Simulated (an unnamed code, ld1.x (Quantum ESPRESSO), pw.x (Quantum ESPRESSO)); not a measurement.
**Equation-of-state test of one TM potential (V)**

| Item | Value |
| --- | --- |
| Element | V (Z = 23) |
| Generator | ld1.x (Quantum ESPRESSO) 7.5 |
| Type | norm-conserving Troullier–Martins (Kleinman–Bylander form) |
| Functional | PBE |
| Relativity | scalar-relativistic |
| Frozen core | [Ar] |
| Valence charge | 5 |
| Reference configuration | 3d3 4s2 4p0 |
| Partial waves | 4s (bound): rc 2.25 bohr; 4p (bound, empty): rc 4.00 bohr; 3d (bound): rc 1.30 bohr |
| Local potential | all-electron potential smoothed inside 3.80 bohr (lloc = -1) |
| Core correction | a·sin(br)/r model core inside 0.70 bohr |

Atomic tests: cutoffs needed: 110 Ry and 140 Ry (the cutoffs (Ry, on a coarse ladder) from which the occupation-weighted sum of valence levels, in a spherical-Bessel basis at the reference potential, stays within 10 and 1 mRy of its value at 400 Ry); ghost test: no extra level below or beside the all-electron valence levels (s, p, d, f tested) (spherical-Bessel basis up to 400 Ry, 20 bohr box); configuration tests: 1 of 7 tests not solved or not reliable.

Crystal test: fcc V in pw.x 7.5, no spin, 15³ k-points, Fermi–Dirac smearing 0.01 Ry, cutoffs 170/680 Ry. The reference is all-electron LAPW (unnamed code) with the same functional, mesh and smearing; V0 and B0 come from Birch–Murnaghan fits to the pressures at five volumes. Errors are pseudo minus all-electron; Δ is the rms difference of the E(V) curves that follow from these fits, minima aligned, over ±6 % about the mean V0. Mesh and smearing are coarse, so the numbers serve the comparison and aren't converged zero-temperature values; the lattice is a test structure that the element need not adopt.

All-electron: a0 = 3.820 Å (V0 = 13.94 Å³/atom), B0 = 173.4 GPa.

**Question.** How far does the potential miss the all-electron equation of state?

**Answer.** mean pressure error (GPa): +18.59. The pressure does not cross zero within the volumes sampled, so no fit is given. The largest radius (4.00 bohr) exceeds half the bond length (2.55 bohr), so the spheres overlap, which is one possible source of error among others. This is a poor potential for the solid. Atomic configuration tests: 1 of 7 tests not solved or not reliable.

```tsv
V (Å³/atom)	P all-electron (GPa)	P pseudo (GPa)
13.271	9.40	31.40
13.620	4.23	24.34
13.969	-0.35	18.07
14.318	-4.40	12.50
14.667	-7.98	7.55
```

**Question.** At the middle volume, how do free energy and pressure move when the wave cutoff is lowered (ecutrho kept at four times it)?

**Answer.**

```
cutoff (Ry)  shift of F (meV/atom)  shift of P (GPa)
         76                +2209.2           -108.60
        102                 +146.9            -13.87
        136                   +1.8             +0.09
```

Input at the middle volume:

```
&control
  calculation='scf', prefix='x', pseudo_dir='./', outdir='./tmp', tstress=.true., disk_io='none'
/
&system
  ibrav=0, nat=1, ntyp=1, ecutwfc=170, ecutrho=680, nbnd=9,
  occupations='smearing', smearing='fd', degauss=0.01
/
&electrons
  conv_thr=1e-09, mixing_beta=0.4, electron_maxstep=70
/
ATOMIC_SPECIES
V 1.0 V.UPF
CELL_PARAMETERS angstrom
  0.00000000 1.91151821 1.91151821
  1.91151821 0.00000000 1.91151821
  1.91151821 1.91151821 0.00000000
ATOMIC_POSITIONS crystal
V 0.0000 0.0000 0.0000
K_POINTS automatic
15 15 15 0 0 0
```

```bash
pw.x < V.scf.in > V.scf.out
```

Lines of the output:

```
Message from routine setup:
     using ibrav=0 with symmetry is DISCOURAGED, use correct ibrav instead
     lattice parameter (alat)  =       5.1085  a.u.
     unit-cell volume          =      94.2675 (a.u.)^3
     number of electrons       =         5.00
     number of Kohn-Sham states=            9
     kinetic-energy cutoff     =     170.0000  Ry
     charge density cutoff     =     680.0000  Ry
     scf convergence threshold =      1.0E-09
     Exchange-correlation= PBE
     number of k points=   120  Fermi-Dirac smearing, width (Ry)=  0.0100
     iteration #  1     ecut=   170.00 Ry     beta= 0.40
     total energy              =     -26.71696081 Ry
     estimated scf accuracy    <       0.03647877 Ry
     iteration #  2     ecut=   170.00 Ry     beta= 0.40
     total energy              =     -26.72321749 Ry
     estimated scf accuracy    <       0.00097071 Ry
     iteration #  3     ecut=   170.00 Ry     beta= 0.40
     total energy              =     -26.72324431 Ry
     estimated scf accuracy    <       0.00032833 Ry
     iteration #  4     ecut=   170.00 Ry     beta= 0.40
     total energy              =     -26.72324653 Ry
     estimated scf accuracy    <       0.00000028 Ry
     iteration #  5     ecut=   170.00 Ry     beta= 0.40
     total energy              =     -26.72324657 Ry
     estimated scf accuracy    <       0.00000008 Ry
     iteration #  6     ecut=   170.00 Ry     beta= 0.40
     total energy              =     -26.72324657 Ry
     estimated scf accuracy    <          6.3E-09 Ry
     iteration #  7     ecut=   170.00 Ry     beta= 0.40
     the Fermi energy is    10.8469 ev
!    total energy              =     -26.72324657 Ry
     estimated scf accuracy    <          8.7E-11 Ry
     smearing contrib. (-TS)   =      -0.00792270 Ry
     The total energy is F=E-TS. E is the sum of the following terms:
     one-electron contribution =       8.02167564 Ry
     hartree contribution      =       0.91594300 Ry
     xc contribution           =     -19.78725187 Ry
     ewald contribution        =     -15.86569063 Ry
     convergence has been achieved in   7 iterations
          total   stress  (Ry/bohr**3)                   (kbar)     P=      180.71
     Message from routine punch:
     Nothing written, as per user request (disk_io='none')
```

The run at the middle volume (120 k-points, 7 iterations) took about 47 s on one core of a shared host (Neoverse-V1, 32 threads, 247 GiB, load 14).
